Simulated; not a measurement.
**Calculated with an electronic-structure code: SrLi2GeS4, single run**

Run with:

```bash
dft run input.yaml --threads 1 --pin off --max-ram 2560MiB --backend cpu --events-out ev --progress --plain --runs-dir out
```

The input file (plane waves):

```yaml
crystal:
  lattice:
    - [-3.292363, 3.292363, 3.914842]
    - [3.292363, -3.292363, 3.914842]
    - [3.292363, 3.292363, -3.914842]
  atoms:
    - { symbol: Ge, position: [0.0, 0.0, 0.0] }
    - { symbol: Sr, position: [0.5, 0.5, 0.0] }
    - { symbol: Li, position: [0.25, 0.75, 0.5] }
    - { symbol: Li, position: [0.75, 0.25, 0.5] }
    - { symbol: S, position: [0.03526, 0.03526, 0.4132] }
    - { symbol: S, position: [0.96474, 0.37794, 0.0] }
    - { symbol: S, position: [0.62206, 0.62206, 0.5868] }
    - { symbol: S, position: [0.37794, 0.96474, 0.0] }
  symmetry: { tolerance: 0.0003 }
kpoints:
  mp_grid: { grid: [4, 4, 4], shift: [0, 0, 0] }
magnetization:
  spin_polarized: false
scf:
  occupations: { method: fermi_dirac, width: 0.3 }
  n_extra_bands: 0
  max_iter: 60
hamiltonian:
  pseudopotentials: { kind: paw }
  xc: r2scan
basis:
  ecutwfc: 500
output:
  forces: true
  stress: true
  eigenvalues: true
```

Origin of the cell: a known structure type with other elements, at an estimated volume, so it need not be a known compound.

Output:

```
Error: inconsistent input (scf.n_extra_bands, scf.occupations.method): n_bands = 27 leaves no empty band above the 27 bands per channel that the deck's 54 electrons occupy, and the occupations search for the Fermi level (a smearing at a finite width, or tetrahedra): a level found among occupied bands alone can fill a metal as an insulator; raise scf.n_extra_bands until at least […]
```

Task: Why did it fail?

Result: It holds too few bands: `scf.n_extra_bands` typed as 0; `scf.occupations` typed as { method: fermi_dirac, width: 0.3 }. The program refused the input.

Cost: the run behind this (8 atoms in its input) lasted 0.21 s of wall time on one thread of Arm Neoverse V2, with a peak memory of 0.084 GiB. The host was shared, so the time is rough. The program was a development build.
